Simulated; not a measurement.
# A defect in a wire: Ir wire along [110], 3 atoms a period, Ag in place of one Ir

Wanted: the relaxed defect and the transmission past it, beside the channels of the perfect wire.

Calculated with an electronic-structure code; DFT PBE, plane waves, PAW; relaxation of a wire's period, in the first sound run; inputs show where later runs differ.

**1. The structure**

The cell holds 3 atoms: 3 Ir. Cell: a = 8.735 Å, b = 9.537 Å, c = 2.737 Å, α = 90.0°, β = 90.0°, γ = 90.0°. Vacuum lies along a and b. The structure's axis is c.

**2. The relaxed wire**

Band widths follow the bond lengths, so the wire is relaxed first. The atoms and the third cell vector are free; the box across stays fixed as vacuum. Moments are seeded so that a magnetic state can form if it lies lower. A Fermi-Dirac smearing is set since the result may be a metal. The pressure printed is a third of the stress's trace over the whole box, vacuum included; only the stress along the axis is relaxed.

Contents of input.yaml:

```yaml
crystal:
  lattice:
    - [8.735, 0.0, 0.0]
    - [0.0, 9.537, 0.0]
    - [0.0, 0.0, 2.7365032432]
  atoms:
    - { symbol: Ir, position: [0.389238695, 0.356506239, 0.0], spin: 0.8 }
    - { symbol: Ir, position: [0.610761305, 0.499973956, 0.5], spin: 0.8 }
    - { symbol: Ir, position: [0.389238695, 0.643441674, 0.0], spin: 0.8 }
magnetization:
  spin_polarized: true
kpoints:
  mp_grid: { grid: [1, 1, 30] }
scf:
  occupations: { method: fermi_dirac, width: 0.05 }
hamiltonian:
  xc: pbe
relax:
  cell: { fix: [a, b, alpha, beta, gamma] }
  max_steps: 60
```

On the command line:

```sh
$ dft run input.yaml --threads 4 --pin off --max-ram 16384MiB --backend cpu --events-out ev --progress --plain --runs-dir out
```

Numbers of over 12 decimals in the logs are rounded to 6 here.

What it wrote:

```text
Engine: dft, aarch64-unknown-linux-gnu
Pseudopotentials: kind: paw
Pseudopotential: Ir, paw, valence charge 17, recommended cutoff 420 eV (normal), Ir.paw
Functional definition: PBE
  parameter kappa = 0.804
  parameter beta = 0.066725
  exchange = pbe_x(kappa = kappa, mu = beta*pi^2/3)
  correlation = pbe_c(beta = beta)
Crystal: 3 atoms, lattice volume = 227.966 Å³
Basis set: ecut = 420 eV, 4483 PW (Γ), exchange–correlation on 120×128×40 points (8 copies of the dense FFT grid, shifted against one another)
Bands: 33, of which v1, the nominal top of the filled ones, is band 26 counted from 1 (25 counted from 0)
Symmetry: 4 space group operations
Space group: Pmm2 (ITA 25), of the structure as read, at distance tolerance 6.1e-5 Å
Magnetic group: BNS 25.57 (UNI 155), of the structure as read, at distance tolerance 6.1e-5 Å
k-points: 16 of 30
Non-local potential: Ir, projectors of the file, l = 0: 3, l = 1: 2, l = 2: 2, l = 3: 1
PAW form: soft (Blöchl's): semilocal exchange-correlation on the pseudo side does not see the compensation charge
PAW one-centre angular grid: Ir, 590 points (default); XC on 64 Gauss nodes
Initial density: superposition of atomic densities (neutral atoms: chi_scale 0, normalization atom)
Starting moments: Σ|m| = 2.4 μB on 3 of 3 sites
Initial wavefunctions: pseudopotential atomic-orbital guess
Functional: x = pbe(κ = 0.804, μ = 0.219515), c = pbe(β = 0.066725)
SCF iter   1: F=—  HF=-35797.259529 eV  |F-HF|=—  |Δ(HF+E_count)|=         —  Δρ=1.41e-2 (↑1.19e-2 ↓1.41e-2)  dr2=3.10e0  dr2_m=4.08e-2  M=2.254 μB ∫|m|=2.260 μB  β_m=0.30  ethr=3.10e-3  ⟨swp⟩=6.9  Hψ=4540  notcnv=0
Mixer restart at iter 1: flushing history
preconditioner: auto → LDOS  [metal: Δε(μ)=0.010 eV  Ē_g=4.973 eV  σ=0.050 eV  W_gap=0.05  n_scr=30 (ndim 8)  ℏωp=12.8 eV  f_vac=0.603  D(μ)=10.84/eV (n_scr^D=98)]
spin=Collinear: LDOS preconditioning applied to the charge; magnetization (m = ρ↑ − ρ↓) channel mixes plain (no charge-response kernel on spin).
SCF iter   2: F=—  HF=-35797.253290 eV  |F-HF|=—  |Δ(HF+E_count)|=   6.24e-3  Δρ=8.50e-3 (↑7.67e-3 ↓8.50e-3)  dr2=6.55e-1  dr2_m=2.57e-2  M=2.258 μB ∫|m|=2.267 μB  β_m=0.41  ethr=3.10e-3  ⟨swp⟩=2.0  Hψ=1913  notcnv=0  defer=19
SCF iter   3: F=—  HF=-35797.547884 eV  |F-HF|=—  |Δ(HF+E_count)|=   2.95e-1  Δρ=4.23e-3 (↑3.85e-3 ↓4.23e-3)  dr2=7.34e-2  dr2_m=8.64e-3  M=2.254 μB ∫|m|=2.276 μB  β_m=0.69  ethr=1.28e-3  ⟨swp⟩=2.0  Hψ=1700  notcnv=0  defer=19
SCF iter   4: F=—  HF=-35797.686121 eV  |F-HF|=—  |Δ(HF+E_count)|=         —  Δρ=2.30e-3 (↑1.70e-3 ↓2.30e-3)  dr2=1.41e-2  dr2_m=6.20e-3  M=2.170 μB ∫|m|=2.214 μB  β_m=0.69  ethr=1.44e-4  ⟨swp⟩=2.7  Hψ=1903  notcnv=0  defer=20
SCF iter   5: F=—  HF=-35797.688421 eV  |F-HF|=—  |Δ(HF+E_count)|=   2.30e-3  Δρ=1.13e-3 (↑8.14e-4 ↓1.13e-3)  dr2=1.18e-3  dr2_m=1.69e-3  M=2.188 μB ∫|m|=2.235 μB  β_m=0.84  ethr=2.77e-5  ⟨swp⟩=2.2  Hψ=1757  notcnv=0  defer=21
SCF iter   6: F=—  HF=-35797.690649 eV  |F-HF|=—  |Δ(HF+E_count)|=   2.23e-3  Δρ=3.92e-4 (↑2.77e-4 ↓3.92e-4)  dr2=5.08e-4  dr2_m=1.48e-4  M=2.214 μB ∫|m|=2.264 μB  β_m=0.81  ethr=2.31e-6  ⟨swp⟩=2.4  Hψ=2227  notcnv=0  defer=21
SCF iter   7: F=—  HF=-35797.690716 eV  |F-HF|=—  |Δ(HF+E_count)|=   6.66e-5  Δρ=2.53e-4 (↑2.53e-4 ↓2.17e-4)  dr2=4.64e-5  dr2_m=1.04e-4  M=2.238 μB ∫|m|=2.290 μB  β_m=0.91  ethr=9.96e-7  ⟨swp⟩=2.3  Hψ=1819  notcnv=0  defer=21
SCF iter   8: F=—  HF=-35797.690832 eV  |F-HF|=—  |Δ(HF+E_count)|=   1.17e-4  Δρ=1.34e-4 (↑1.34e-4 ↓1.13e-4)  dr2=3.65e-5  dr2_m=2.60e-5  M=2.275 μB ∫|m|=2.328 μB  β_m=0.91  ethr=9.10e-8  ⟨swp⟩=3.0  Hψ=2305  notcnv=0  defer=21
SCF iter   9: F=—  HF=-35797.690843 eV  |F-HF|=—  |Δ(HF+E_count)|=   1.03e-5  Δρ=6.86e-5 (↑6.17e-5 ↓6.86e-5)  dr2=1.62e-5  dr2_m=6.78e-6  M=2.298 μB ∫|m|=2.351 μB  β_m=0.92  ethr=7.15e-8  ⟨swp⟩=2.0  Hψ=1802  notcnv=0  defer=21
SCF iter  10: F=—  HF=-35797.690847 eV  |F-HF|=—  |Δ(HF+E_count)|=   4.68e-6  Δρ=3.62e-5 (↑3.62e-5 ↓3.46e-5)  dr2=2.39e-6  dr2_m=2.19e-6  M=2.311 μB ∫|m|=2.366 μB  β_m=0.96  ethr=3.18e-8  ⟨swp⟩=2.4  Hψ=1852  notcnv=0  defer=21
SCF iter  11: F=—  HF=-35797.690849 eV  |F-HF|=—  |Δ(HF+E_count)|=   1.72e-6  Δρ=1.94e-5 (↑1.94e-5 ↓1.20e-5)  dr2=1.15e-6  dr2_m=3.92e-7  M=2.318 μB ∫|m|=2.373 μB  β_m=0.97  ethr=4.68e-9  ⟨swp⟩=2.2  Hψ=1906  notcnv=0  defer=21
SCF iter  12: F=—  HF=-35797.690849 eV  |F-HF|=—  |Δ(HF+E_count)|=   2.07e-7  Δρ=7.55e-6 (↑7.42e-6 ↓7.55e-6)  dr2=1.36e-7  dr2_m=9.08e-8  M=2.321 μB ∫|m|=2.376 μB  β_m=0.99  ethr=2.25e-9  ⟨swp⟩=2.4  Hψ=1868  notcnv=0  defer=21
SCF iter  13: F=—  HF=-35797.690849 eV  |F-HF|=—  |Δ(HF+E_count)|=   1.14e-7  Δρ=2.65e-6 (↑2.65e-6 ↓2.39e-6)  dr2=2.61e-8  dr2_m=8.38e-9  M=2.322 μB ∫|m|=2.377 μB  β_m=0.99  ethr=2.66e-10  ⟨swp⟩=2.0  Hψ=1819  notcnv=0  defer=21
SCF iter  14: F=-35797.690849 eV  HF=-35797.690849 eV  |F-HF|=7.73e-9  |Δ(HF+E_count)|=   1.25e-8  Δρ=1.30e-6 (↑9.98e-7 ↓1.30e-6)  dr2=1.09e-8  dr2_m=8.08e-10  M=2.322 μB ∫|m|=2.377 μB  ethr=5.12e-11  ⟨swp⟩=2.0  Hψ=3795  notcnv=0
SCF 1 converged in 14 iterations: F = -35797.690849 eV  dr2 = 1.09e-8
  greatest PAW one-centre occupation: 1.000 electrons in one spin orbital (limit 2), on the Ir atom at site 1 (counted from 0), in its partial waves of l = 0
relax step   1: F+E_penalty+E_count = -35797.69084944 eV  Δ(F+E_penalty+E_count) = +0.000e0 eV  max|allowed force component| = 2.908e0 eV/Å  Δτ_max = 0.0000 Å  P = -6.184 GPa  Ω = 227.966 Å³  fix = [a, b, alpha, beta, gamma]  reactions: a -4.018, b -5.122 GPa  (14 SCF iters, dr2 threshold 1.00e-7 eV, accepted)
Crystal: 3 atoms, lattice volume = 221.118 Å³
Basis set: ecut = 420 eV, 4355 PW (Γ), exchange–correlation on 120×128×40 points (8 copies of the dense FFT grid, shifted against one another)
Initial density: handed on by an earlier stage of this run
Starting moments: Σ|m| = 2.4 μB on 3 of 3 sites; this step starts from the density that it was given
Initial wavefunctions: those handed on with the density
iter 1 solved again at ethr=9.96e-4 eV; its pass at ethr=3.10e-3 eV (dr2=5.08e-1 eV) is discarded
SCF iter   1: F=—  HF=-35798.601282 eV  |F-HF|=—  |Δ(HF+E_count)|=         —  Δρ=1.49e-2 (↑1.49e-2 ↓1.43e-2)  dr2=5.21e-1  dr2_m=2.24e-1  M=1.140 μB ∫|m|=1.200 μB  β_m=0.30  ethr=9.96e-4  ⟨swp⟩=1.1  Hψ=5727  notcnv=0
preconditioner: auto → LDOS  [metal: Δε(μ)=0.035 eV  Ē_g=5.987 eV  σ=0.050 eV  W_gap=0.17  n_scr=30 (ndim 8)  ℏωp=13.0 eV  f_vac=0.650  D(μ)=5.16/eV (n_scr^D=26)]
spin=Collinear: LDOS preconditioning applied to the charge; magnetization (m = ρ↑ − ρ↓) channel mixes plain (no charge-response kernel on spin).
[...]
relax step   6: F+E_penalty+E_count = -35798.87598501 eV  Δ(F+E_penalty+E_count) = -1.786e-3 eV  max|allowed force component| = 2.288e-1 eV/Å  Δτ_max = 0.0221 Å  P = +0.442 GPa  Ω = 207.009 Å³  energy of the carried Pulay correction = +1.863e-3 eV  fix = [a, b, alpha, beta, gamma]  reactions: a +0.304, b +0.450 GPa  (12 SCF iters, dr2 threshold 3.00e-7 eV, accepted)
[...]
relax step   7: F+E_penalty+E_count = -35798.87839181 eV  Δ(F+E_penalty+E_count) = -2.407e-3 eV  max|allowed force component| = 2.408e-2 eV/Å  Δτ_max = 0.0087 Å  P = +0.055 GPa  Ω = 207.386 Å³  energy of the carried Pulay correction = +1.828e-3 eV  fix = [a, b, alpha, beta, gamma]  reactions: a -0.010, b +0.207 GPa  (9 SCF iters, dr2 threshold 3.00e-7 eV, accepted)
[...]
relax step   8: F+E_penalty+E_count = -35798.87848980 eV  Δ(F+E_penalty+E_count) = -9.799e-5 eV  max|allowed force component| = 9.034e-3 eV/Å  Δτ_max = 0.0037 Å  P = +0.044 GPa  Ω = 207.050 Å³  energy of the carried Pulay correction = +1.860e-3 eV  fix = [a, b, alpha, beta, gamma]  reactions: a -0.042, b +0.145 GPa  (11 SCF iters, dr2 threshold 3.62e-8 eV, accepted)
Basis set: ecut = 420 eV, 3999 PW (Γ), exchange–correlation on 120×128×36 points (8 copies of the dense FFT grid, shifted against one another)
Initial wavefunctions: pseudopotential atomic-orbital guess (no wavefunctions were taken with the density)
iter 1 solved again at ethr=3.85e-6 eV; its pass at ethr=3.10e-3 eV (dr2=1.97e-3 eV) is discarded
SCF iter   1: F=—  HF=-35798.874719 eV  |F-HF|=—  |Δ(HF+E_count)|=         —  Δρ=1.14e-4 (↑1.14e-4 ↓1.14e-4)  dr2=2.59e-5  dr2_m=2.84e-11  M=-0.000 μB ∫|m|=0.000 μB  β_m=0.65  ethr=3.85e-6  ⟨swp⟩=3.0  Hψ=7294  notcnv=0
eigensolver tolerance schedule: the retry pair's looser diagonalisation over-reported the residual by 74.93 of it (diagonalisation noise at 0.10 of the residual, at the tolerance the schedule requests for it); recorded, not acted on — ethr = c·dr2/N_el stays at c = 1.0e-1
preconditioner: auto → LDOS  [metal: Δε(μ)=0.047 eV  Ē_g=5.862 eV  σ=0.050 eV  W_gap=0.23  n_scr=16 (ndim 8)  ℏωp=13.4 eV  f_vac=0.625  D(μ)=5.89/eV (n_scr^D=36)]
spin=Collinear: LDOS preconditioning applied to the charge; magnetization (m = ρ↑ − ρ↓) channel mixes plain (no charge-response kernel on spin).
SCF iter   2: F=—  HF=-35798.874880 eV  |F-HF|=—  |Δ(HF+E_count)|=   1.62e-4  Δρ=3.67e-5 (↑3.67e-5 ↓3.67e-5)  dr2=1.83e-6  dr2_m=1.37e-11  M=-0.000 μB ∫|m|=0.000 μB  β_m=0.56  ethr=5.08e-8  ⟨swp⟩=2.9  Hψ=2072  notcnv=0
SCF iter   3: F=—  HF=-35798.874883 eV  |F-HF|=—  |Δ(HF+E_count)|=   2.54e-6  Δρ=1.10e-5 (↑1.10e-5 ↓1.10e-5)  dr2=5.02e-7  dr2_m=6.95e-12  M=-0.000 μB ∫|m|=0.000 μB  β_m=0.58  ethr=3.59e-9  ⟨swp⟩=2.0  Hψ=1494  notcnv=0
SCF iter   4: F=—  HF=-35798.874883 eV  |F-HF|=—  |Δ(HF+E_count)|=   2.43e-7  Δρ=3.66e-6 (↑3.66e-6 ↓3.62e-6)  dr2=6.52e-8  dr2_m=4.36e-12  M=-0.000 μB ∫|m|=0.000 μB  β_m=0.60  ethr=9.85e-10  ⟨swp⟩=2.0  Hψ=1457  notcnv=0
SCF iter   5: F=—  HF=-35798.874883 eV  |F-HF|=—  |Δ(HF+E_count)|=   3.47e-8  Δρ=1.26e-6 (↑1.26e-6 ↓1.24e-6)  dr2=1.22e-8  dr2_m=3.21e-12  M=-0.000 μB ∫|m|=0.000 μB  β_m=0.72  ethr=1.28e-10  ⟨swp⟩=2.0  Hψ=1508  notcnv=0
SCF iter   6: F=—  HF=-35798.874883 eV  |F-HF|=—  |Δ(HF+E_count)|=   7.89e-9  Δρ=2.68e-7 (↑2.68e-7 ↓2.47e-7)  dr2=7.94e-10  dr2_m=2.46e-12  M=-0.000 μB ∫|m|=0.000 μB  β_m=0.76  ethr=2.39e-11  ⟨swp⟩=2.0  Hψ=1485  notcnv=0
SCF iter   7: F=—  HF=-35798.874883 eV  |F-HF|=—  |Δ(HF+E_count)|=  9.53e-10  Δρ=9.96e-8 (↑9.96e-8 ↓8.34e-8)  dr2=8.81e-11  dr2_m=2.95e-12  M=-0.000 μB ∫|m|=0.000 μB  β_m=0.73  ethr=1.56e-12  ⟨swp⟩=2.2  Hψ=1675  notcnv=0
SCF iter   8: F=—  HF=-35798.874883 eV  |F-HF|=—  |Δ(HF+E_count)|=  2.18e-11  Δρ=5.08e-8 (↑4.71e-8 ↓5.08e-8)  dr2=9.39e-12  dr2_m=2.68e-12  M=-0.000 μB ∫|m|=0.000 μB  β_m=0.76  ethr=1.00e-12  ⟨swp⟩=2.0  Hψ=1371  notcnv=0
SCF iter   9: F=-35798.874883 eV  HF=-35798.874883 eV  |F-HF|=1.46e-11  |Δ(HF+E_count)|=  1.46e-11  Δρ=2.54e-8 (↑2.54e-8 ↓1.76e-8)  dr2=3.19e-12  dr2_m=5.41e-13  M=-0.000 μB ∫|m|=0.000 μB  ethr=1.00e-12  ⟨swp⟩=5.0  Hψ=4689  notcnv=0
the starting moments were not kept: the SCF closed with an absolute magnetisation of 3.5e-5 μB, where they sum to 2.4 μB in size (3 sites). That is at most 0.1 of that sum.
SCF 9 converged in 9 iterations: F = -35798.874883 eV  dr2 = 3.19e-12
relax step   9: F+E_penalty+E_count = -35798.87488312 eV  Δ(F+E_penalty+E_count) = +3.607e-3 eV  max|allowed force component| = 9.460e-3 eV/Å  Δτ_max = 0.0000 Å  P = +0.053 GPa  Ω = 207.050 Å³  fix = [a, b, alpha, beta, gamma]  reactions: a -0.036, b +0.149 GPa  stress off target by 4.50e-2 GPa on what of the cell is left free  SCF on the basis re-selected at this cell (its energy is not comparable with the rows above)  (9 SCF iters)
basis re-selected at this cell: Δ(F+E_penalty+E_count) = +3.607e-3 eV, ΔP = +0.008 GPa vs the last step (what re-selecting the basis moved, of the pressure what is left beyond the Pulay correction that the steps carried, after the strain that the cell walked since its last selection, with what the two solves' SCF thresholds leave and, on support functions, any second-order correction that the steps lacked; it is no measure of the basis error at this ecutwfc). The dense FFT grid was sized anew with the basis: this SCF ran on 60×64×18 points, the steps before it on 60×64×20, so part of this shift can come from that change (see relax.cell in the input reference). [rest of the remark cut]
SCF converged after 9 iterations
Magnetization: -0.0000 μB (25.5000 up, 25.5000 down)
Absolute magnetization: 0.0000 μB (∫|ρ↑−ρ↓|, with the PAW one-centre terms)
Spin contamination: 0.0000 ħ² per cell (⟨S²⟩ above its minimum at these occupations)
Per-site moments (μB) at R_I (Å): [(-1.2429316566388824e-5, 1.022728), (-1.8064537489701254e-6, 1.025236), (-1.242931656663356e-5, 1.022728)]
Free energy (F): -35798.874883 eV
Harris-Foulkes:  -35798.874883 eV  (|F-HF|=1.46e-11)
Internal energy: -35798.825936 eV  (E = F + TS)
E sigma→0 (E₀):  -35798.850410 eV
Entropy (-TS):   -0.048947 eV (-16.316 meV/atom)
Fermi energy:    1.015615 eV
--- Per-component energies (eV) ---
  E_band       = -1451.475587
  E_kinetic    = 1862.776705
  E_local      = -18549.598024  (includes V_loc(G=0)·N_el)
  E_nonlocal   = 224.925799
  E_hartree    = 8298.980430
  E_xc         = -795.859388
  E_vxc        = -888.961832  (∫ρ·V_xc dr)
  E_paw        = -27672.177117  (= ΣΔE_a)
  E_vpaw       = -698.579235  (= ΣTr[D̂ρ^β])
  E_aug_tail   = 0.000189  (compensation charges beyond the density's cutoff)
  E_ewald      = 832.125469
  E_smearing   = -0.048947  (= −TS)
  E_closure    = 0.000000  (closes the sum)
  Σ components = -35798.874883   (vs F -35798.874883, Δ=0.00e0)
--- Forces (eV/Å), atoms counted from 1 ---
  atom   1  Ir     0.00133729     0.00945987     0.00000000
  atom   2  Ir    -0.00267048     0.00000000     0.00000000
  atom   3  Ir     0.00133729    -0.00945987     0.00000000
  max |Σ_I F_I| component: 4.11e-6 eV/Å
--- Stress (GPa, compression-positive) ---
       -0.036325       0.000000       0.000000
        0.000000       0.149457       0.000000
        0.000000       0.000000       0.045045
  P = ⅓ Tr σ = 0.0527 GPa (0.527 kbar)
--- Relaxed structure (8 steps of the walk, 8 accepted, 1 SCFs on fresh bases) ---
  F+E_penalty+E_count = -35798.87488312 eV   max|allowed force component| = 9.460e-3 eV/Å   (the final SCF, on the basis selected at the relaxed cell)
  cell:  # Å, volume = 207.0498 Å³
    - [8.735, 0.0, 0.0]
    - [0.0, 9.537, 0.0]
    - [0.0, 0.0, 2.485422]
  atoms:
    - { symbol: Ir, position: [0.388449, 0.369989, 0.0] }
    - { symbol: Ir, position: [0.612340, 0.499974, 0.500000] }
    - { symbol: Ir, position: [0.388449, 0.629959, 0.0] }
```

The job ended after 74 s (4 threads of Arm Neoverse V2, shared host; peak memory 0.6 GiB).

Relaxation path:

```csv
step,energy less that of the first step (eV),largest force component (eV/Å),pressure (GPa),volume (Å³)
1,0.0000,2.9083,-6.18,227.97
2,-0.8235,2.6897,2.14,221.12
3,-1.1334,0.6667,-1.34,212.14
4,-1.1829,0.2450,-0.19,207.89
5,-1.1833,0.1570,-0.14,208.01
6,-1.1851,0.2288,0.44,207.01
7,-1.1875,0.0241,0.06,207.39
8,-1.1876,0.0090,0.04,207.05
9*,-1.1840,0.0095,0.05,207.05
```

Relaxation steps marked * repeat the geometry before them on a plane-wave basis chosen anew for their cell, so energy and pressure can jump there.

The run keeps the 4 symmetry operations that it works with, so distortions that break them were not tested.

| cell as run | before | after | change |
| --- | --- | --- | --- |
| c (Å) | 2.737 | 2.485 | -9.2 % |

The atoms that moved most (Å, along periodic axes as changes of fractional coordinates times the final cell, across vacuum about the mean position):

```csv
atom,dx,dy,dz,length
Ir3,-0.007,-0.129,0.000,0.129
Ir1,-0.007,0.129,0.000,0.129
Ir2,0.014,0.000,0.000,0.014
```

Final coordinates:

```xyz
3
Lattice="8.7350 0.0000 0.0000 0.0000 9.5370 0.0000 0.0000 0.0000 2.4854" Properties=species:S:1:pos:R:3
Ir    3.3931    3.5286    0.0000
Ir    5.3488    4.7683    1.2427
Ir    3.3931    6.0079    0.0000
```

Numbers from this step:

```yaml
energy_at_zero_smearing: -35798.8504 eV
cell_length_along_the_wire: 2.485 Å
```

The cell's length comes to 2.485 Å with no moment.

[end of part 1 of 4]

[Logs are printed without paths, hosts, clocks, repeated set-up lines and the standing remarks that a program may print on its own settings, such as how far it seeks lower states.]

[Hosts, paths, dates, database ids (printed as entryN), source tags and the programs' standing remarks are cut or masked in the printed files.]
